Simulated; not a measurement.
# MgF2: the cost of one run

All numbers below are computed with an electronic-structure code (DFT PBE, plane waves, PAW, scalar-relativistic, no spin polarisation).

### 1 The starting structure

The cell holds 6 atoms (F4Mg2): a = 4.146 Å, b = 3.718 Å, c = 4.791 Å, α = 95.07°, β = 72.03°, γ = 101.95°.

As a file:

```
CELL_PARAMETERS angstrom
3.92195 0.15453 1.33563
-1.04487 3.55820 0.26602
-0.01461 -0.80011 4.72365
ATOMIC_POSITIONS crystal
Mg 0.30065 0.06307 0.71941
Mg 0.27627 0.50871 0.25362
F 0.70432 0.83533 0.87070
F 0.72710 0.60387 0.53384
F 0.76943 0.30913 0.94464
F 0.75563 0.98823 0.21281
```

### 2 Molecular dynamics

The input, input.yaml:

```yaml
crystal:
  lattice:
    - [3.921953, 0.154533, 1.335631]
    - [-1.044867, 3.558199, 0.266024]
    - [-0.014611, -0.800107, 4.723655]
  atoms:
    - { symbol: Mg, position: [0.300653, 0.06307, 0.719411] }
    - { symbol: Mg, position: [0.276275, 0.508712, 0.253624] }
    - { symbol: F, position: [0.704318, 0.835331, 0.870699] }
    - { symbol: F, position: [0.7271, 0.603866, 0.533838] }
    - { symbol: F, position: [0.769434, 0.30913, 0.944636] }
    - { symbol: F, position: [0.755634, 0.988226, 0.212806] }
kpoints:
  mp_grid: { grid: [4, 4, 3] }
magnetization:
  spin_polarized: false
scf:
  occupations: { method: fermi_dirac, width: 0.1 }
hamiltonian:
  pseudopotentials: { kind: paw }
  xc: pbe
basis:
  ecutwfc: 420
md:
  timestep: 1.5
  n_steps: 60
  ensemble: nvt_langevin
  temperature: 900.0
  initial_velocities: maxwell_boltzmann
  seed: 242014
```

The run is started by

```bash
dft run input.yaml --threads 2 --pin off --max-ram 2560MiB --backend cpu --events-out ev --progress --plain --runs-dir out
```

**Question.** How long does this run take on 2 threads of Arm Neoverse V1, shared host, and how much memory does it need?

About 2.7 min, with a peak of 0.38 GiB.
